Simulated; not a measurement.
Computed with DFT PBE, scalar-relativistic, plane waves, PAW. Settings: cutoff 420 eV, Γ-centred meshes spaced at most about 0.3 Å⁻¹, and about 0.25 Å⁻¹ or finer for metals (2π included), Gaussian smearing. No spin polarisation.

Temperature and zero-point effects are left out.

Task: Which of these relaxed structures of Be3SeO2 is the lowest in energy?
A.

Space group Cm (No. 8). a = 4.859 Å, b = 8.416 Å, c = 4.174 Å, α = 90.00°, β = 90.22°, γ = 90.00°
| atom | site | symmetry | x | y | z |
| --- | --- | --- | --- | --- | --- |
| Be | 4b | 1 | 0.2637 | 0.1891 | 0.6414 |
| Be | 2a | m | 0.8310 | 0.0000 | 0.6410 |
| Se | 2a | m | 0.4537 | 0.0000 | 0.9297 |
| O | 4b | 1 | 0.4526 | 0.3333 | 0.5732 |

B.

Space group P-4m2 (No. 115). a = 2.947 Å, b = 2.947 Å, c = 9.938 Å, α = 90.00°, β = 90.00°, γ = 90.00°
```json
{"atom": "Be", "site": "1a", "symmetry": "-4m2", "x": "0.0000", "y": "0.0000", "z": "0.0000"}
{"atom": "Be", "site": "2g", "symmetry": "2mm.", "x": "0.5000", "y": "0.0000", "z": "0.5684"}
{"atom": "Se", "site": "1b", "symmetry": "-4m2", "x": "0.5000", "y": "0.5000", "z": "0.0000"}
{"atom": "O", "site": "2g", "symmetry": "2mm.", "x": "0.5000", "y": "0.0000", "z": "0.4112"}
```

Result: A. The other, B, lies 0.94 eV/atom higher. Counting O or Se atoms around Be (for each partner element, those within 1.25 times its shortest distance or 1.15 times the sum of covalent radii, where it is the nearest in units of that sum or under 1.3; a slash parts the counts of unlike sites): A has Be 3; B has Be 1/4. Origin: A, invented, then shaken at random and relaxed again; B, invented.

No dispersion correction is applied, so the spacing and binding between layers, chains or molecules are poorly described (Cm, P-4m2), and this can change margins and order among such cells. Cells relaxed within their symmetry can be saddle points. Some structure types and database cells were kept out of the candidates from the start, so a known form may be missing.
